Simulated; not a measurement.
Input and command of a calculation (plane waves; scalar-relativistic PAW potentials unless the input names others):

```yaml
crystal:
  lattice:
    - [4.1530287821, 0.0, 0.0]
    - [0.0, 4.1530287821, 0.0]
    - [0.0, 0.0, 4.1530287821]
  atoms:
    - { symbol: W, position: [0.5, 0.0, 0.0] }
    - { symbol: W, position: [0.0, 0.5, 0.0] }
    - { symbol: W, position: [0.0, 0.0, 0.5] }
    - { symbol: F, position: [0.0, 0.0, 0.0] }
basis:
  ecutwfc: 420
  ecutrho_ratio: 8
kpoints:
  mp_grid: { grid: [6, 6, 6] }
hamiltonian:
  xc: pbe
scf:
  occupations: { method: gaussian, width: 0.1 }
output:
  forces: true
  eigenvalues: true
  stress: true
relax:
  adjacent_minimum: "off"
  f_tol: 0.01
  max_steps: 80
  cell: { stress_tol: 0.05 }
```

```bash
dft run input.yaml --threads 1 --pin off --max-ram 2560MiB --backend cpu --events-out ev --progress --plain --runs-dir out
```

Abridged log:
```
The last accepted step is kept in <dir> (removed where the run ends without a failure and the disk answers)
Pseudopotentials: kind: paw
Pseudopotential: W, paw, valence charge 14, recommended cutoff 420 eV (normal)
Pseudopotential: F, paw, valence charge 7, recommended cutoff 420 eV (normal)
Functional definition: PBE
Crystal: 4 atoms, lattice volume = 71.630 Å³
Basis set: ecut = 420 eV, 1365 PW (Γ), exchange–correlation on 80×80×80 points (8 copies of the dense FFT grid, shifted against one another)
Bands: 30, of which v1, the nominal top of the filled ones, is band 25 counted from 1 (24 counted from 0)
Symmetry: 48 space group operations
Space group: Pm-3m (ITA 221), of the structure as read, at distance tolerance 4.2e-5 Å
k-points: 20 of 216
Initial density: superposition of atomic densities (neutral atoms: chi_scale 0, normalization atom), corrected by the library's trained network
Initial wavefunctions: pseudopotential atomic-orbital guess
Functional: x = pbe(κ = 0.804, μ = 0.21951497), c = pbe(β = 0.06672455)
SCF iter   1: F=—  HF=-31952.131123 eV  |F-HF|=—  |Δ(HF+E_count)|=         —  Δρ=1.82e-2  dr2=1.50e-1  ethr=1.77e-3  ⟨swp⟩=5.8  Hψ=2481  notcnv=0
SCF iter   2: F=—  HF=-31952.110023 eV  |F-HF|=—  |Δ(HF+E_count)|=   2.11e-2  Δρ=3.81e-3  dr2=7.48e-3  ethr=3.07e-4  ⟨swp⟩=2.0  Hψ=1064  notcnv=0  defer=13
SCF iter   3: F=—  HF=-31952.109052 eV  |F-HF|=—  |Δ(HF+E_count)|=   9.72e-4  Δρ=9.48e-4  dr2=6.42e-4  ethr=1.53e-5  ⟨swp⟩=2.0  Hψ=859  notcnv=0  defer=13
SCF iter   4: F=—  HF=-31952.108933 eV  |F-HF|=—  |Δ(HF+E_count)|=   1.18e-4  Δρ=2.10e-4  dr2=2.96e-5  ethr=1.31e-6  ⟨swp⟩=2.0  Hψ=793  notcnv=0  defer=13
SCF iter   5: F=—  HF=-31952.109218 eV  |F-HF|=—  |Δ(HF+E_count)|=   2.85e-4  Δρ=2.91e-5  dr2=7.60e-7  ethr=6.04e-8  ⟨swp⟩=2.1  Hψ=859  notcnv=0  defer=13
SCF iter   6: F=-31952.109218 eV  HF=-31952.109218 eV  |F-HF|=3.88e-9  |Δ(HF+E_count)|=   1.36e-7  Δρ=4.26e-6  dr2=7.46e-9  ethr=2.04e-10  ⟨swp⟩=8.4  Hψ=2847  notcnv=0
SCF 1 converged in 6 iterations: F = -31952.109218 eV  dr2 = 7.46e-9
relax step   1: F+E_penalty+E_count = -31952.10921786 eV  Δ(F+E_penalty+E_count) = +0.000e0 eV  max|allowed force component| = 1.604e-29 eV/Å  Δτ_max = 0.0000 Å  P = +0.070 GPa  Ω = 71.630 Å³  (6 SCF iters, dr2 threshold 1.00e-7 eV, accepted)
Crystal: 4 atoms, lattice volume = 71.671 Å³
Initial density: handed on by an earlier stage of this run
Initial wavefunctions: those handed on with the density
SCF iter   1: F=—  HF=-31952.108891 eV  |F-HF|=—  |Δ(HF+E_count)|=         —  Δρ=7.94e-5  dr2=8.48e-6  ethr=1.72e-8  ⟨swp⟩=2.0  Hψ=2926  notcnv=0
SCF iter   2: F=—  HF=-31952.109177 eV  |F-HF|=—  |Δ(HF+E_count)|=   2.86e-4  Δρ=3.15e-5  dr2=5.58e-7  ethr=1.72e-8  ⟨swp⟩=2.0  Hψ=827  notcnv=0
SCF iter   3: F=—  HF=-31952.109177 eV  |F-HF|=—  |Δ(HF+E_count)|=   5.66e-8  Δρ=7.60e-6  dr2=3.64e-8  ethr=1.14e-9  ⟨swp⟩=2.4  Hψ=1012  notcnv=0
SCF iter   4: F=-31952.109177 eV  HF=-31952.109177 eV  |F-HF|=1.04e-9  |Δ(HF+E_count)|=   6.17e-9  Δρ=1.42e-6  dr2=1.43e-9  ethr=2.53e-11  ⟨swp⟩=5.0  Hψ=1996  notcnv=0
SCF 2 converged in 4 iterations: F = -31952.109177 eV  dr2 = 1.43e-9
relax step   2: F+E_penalty+E_count = -31952.10917697 eV  Δ(F+E_penalty+E_count) = +4.089e-5 eV  max|allowed force component| = 9.844e-30 eV/Å  Δτ_max = 0.0000 Å  P = -0.020 GPa  Ω = 71.671 Å³  energy of the carried Pulay correction = -4.738e-5 eV  (4 SCF iters, dr2 threshold 1.24e-8 eV, accepted)
Initial wavefunctions: pseudopotential atomic-orbital guess (no wavefunctions were taken with the density)
SCF iter   1: F=—  HF=-31952.109026 eV  |F-HF|=—  |Δ(HF+E_count)|=         —  Δρ=1.03e-5  dr2=1.52e-8  ethr=3.95e-8  ⟨swp⟩=4.0  Hψ=4358  notcnv=0
SCF iter   2: F=—  HF=-31952.109312 eV  |F-HF|=—  |Δ(HF+E_count)|=   2.86e-4  Δρ=6.18e-6  dr2=1.25e-8  ethr=3.10e-11  ⟨swp⟩=3.1  Hψ=1351  notcnv=0
SCF iter   3: F=—  HF=-31952.109312 eV  |F-HF|=—  |Δ(HF+E_count)|=   2.90e-9  Δρ=2.43e-6  dr2=1.64e-9  ethr=2.55e-11  ⟨swp⟩=2.0  Hψ=708  notcnv=0
SCF iter   4: F=—  HF=-31952.109312 eV  |F-HF|=—  |Δ(HF+E_count)|=   1.06e-9  Δρ=3.57e-7  dr2=6.06e-11  ethr=3.35e-12  ⟨swp⟩=2.0  Hψ=792  notcnv=0
SCF iter   5: F=-31952.109312 eV  HF=-31952.109312 eV  |F-HF|=3.64e-12  |Δ(HF+E_count)|=  3.64e-12  Δρ=5.50e-8  dr2=9.52e-13  ethr=1.00e-12  ⟨swp⟩=5.7  Hψ=2298  notcnv=0
SCF 3 converged in 5 iterations: F = -31952.109312 eV  dr2 = 9.52e-13
SCF converged after 5 iterations
Free energy (F): -31952.109312 eV
Harris-Foulkes:  -31952.109312 eV  (|F-HF|=3.64e-12)
Internal energy: -31952.098897 eV  (E = F + TS)
E sigma→0 (E₀):  -31952.104104 eV
Entropy (-TS):   -0.010415 eV (-2.604 meV/atom)
Fermi energy:    15.302190 eV
--- Forces (eV/Å), atoms counted from 1 ---
  atom   1  W      0.00000000     0.00000000     0.00000000
  atom   2  W      0.00000000     0.00000000     0.00000000
  atom   3  W      0.00000000     0.00000000     0.00000000
  atom   4  F      0.00000000     0.00000000     0.00000000
--- Stress (GPa, compression-positive) ---
       -0.017839       0.000000       0.000000
        0.000000      -0.017839       0.000000
        0.000000       0.000000      -0.017839
  P = ⅓ Tr σ = -0.0178 GPa (-0.178 kbar)
--- Relaxed structure (2 steps of the walk, 2 accepted, 1 SCFs on fresh bases) ---
  F+E_penalty+E_count = -31952.10931169 eV   max|allowed force component| = 5.160e-30 eV/Å   (the final SCF, on the basis selected at the relaxed cell)
  cell:  # Å, volume = 71.6708 Å³
    - [4.15381826, 0.0, 0.0]
    - [0.0, 4.15381826, 0.0]
    - [0.0, 0.0, 4.15381826]
  atoms:
    - { symbol: W, position: [0.5, 0.0, 0.0] }
    - { symbol: W, position: [0.0, 0.5, 0.0] }
    - { symbol: W, position: [0.0, 0.0, 0.5] }
    - { symbol: F, position: [0.0, 0.0, 0.0] }
```

Apart from outputs and empty bands, the input differs from a reference run on usual settings in basis.ecutrho_ratio: not typed → 8; kpoints.mp_grid.grid: [12, 12, 12] → [6, 6, 6]. The reference, at the same start, ended its own course with a relaxed volume of 17.89 Å³/atom, pressure 0.03 GPa, largest force 0.000 eV/Å, no gap on the mesh. This run converged in 15 SCF iterations over all its steps (reference: 20) with an energy at zero smearing 5.08 meV/atom below the reference's, a relaxed volume of 17.92 Å³/atom, pressure -0.02 GPa, largest force 0.000 eV/Å, no gap on the mesh. Its k mesh is looser than usual, and the result moved.

The run took 11 s on 1 thread of Intel(R) Xeon(R) Platinum 8259CL CPU @ 2.50GHz (Skylake/Cascade Lake) (shared host), peak memory 0.45 GiB.